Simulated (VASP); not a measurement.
Input of a VASP 6.6.1 run:

File INCAR:

```
SYSTEM = H2O
  ALGO = Normal
  EDIFF = 1E-6
  ENCUT = 400
  GGA = RP
  ISIF = 2
  ISMEAR = 0
  ISYM = 0
  IVDW = 12
  LASPH = .TRUE.
  LCHARG = .FALSE.
  LREAL = .FALSE.
  LWAVE = .FALSE.
  NBANDS = 11
  NELM = 100
  PREC = Accurate
  SIGMA = 0.01
```

The input KPOINTS:

```
k-points
0
G
  1 1 1
  0 0 0
```

The input POSCAR:

```
H2O                                     
1.0
   12.0145847441      0.0000000000      0.0000000000
    0.0000000000     12.5145847441      0.0000000000
    0.0000000000      0.0000000000     13.0145847441
  O               H             
     1     2
Selective dynamics
Direct
     0.5024678145000010    0.4982754151999984    0.5285342227999976   F   F   F
     0.4962411910111757    0.5675178108578427    0.4950717666896859   T   T   T
     0.5009411419750280    0.4469963100358348    0.4723833046154108   T   T   T
```

Potentials or basis: VASP PAW PBE potentials, release 64 (O, H).

The run is started by

```sh
$ cat potpaw_PBE.64/O/POTCAR potpaw_PBE.64/H/POTCAR > POTCAR
$ mpirun -np 4 vasp_gam > vasp.out
```

Q: Predict the gap between the frontier levels.

A: 6.08 eV.

Q: Estimate the largest force.

A: 0.041 eV/Å.

Forces in eV/Å, atoms in the order of the input:
```
O    0.004 -0.008  0.040
H   -0.001 -0.002 -0.022
H   -0.002  0.011 -0.018
```

Caveat: the PAW data sets were made with another functional, which shifts forces and pressure a little. As with any semilocal functional, this RPBE gap is likely too small.

Time and hardware: the RPBE+D3(BJ) single point behind this (3 atoms in its input) needed 35 s of wall time on 4 MPI ranks of Intel Xeon Platinum 8259CL (Skylake/Cascade Lake). The host was shared with other jobs, which can slow a run.
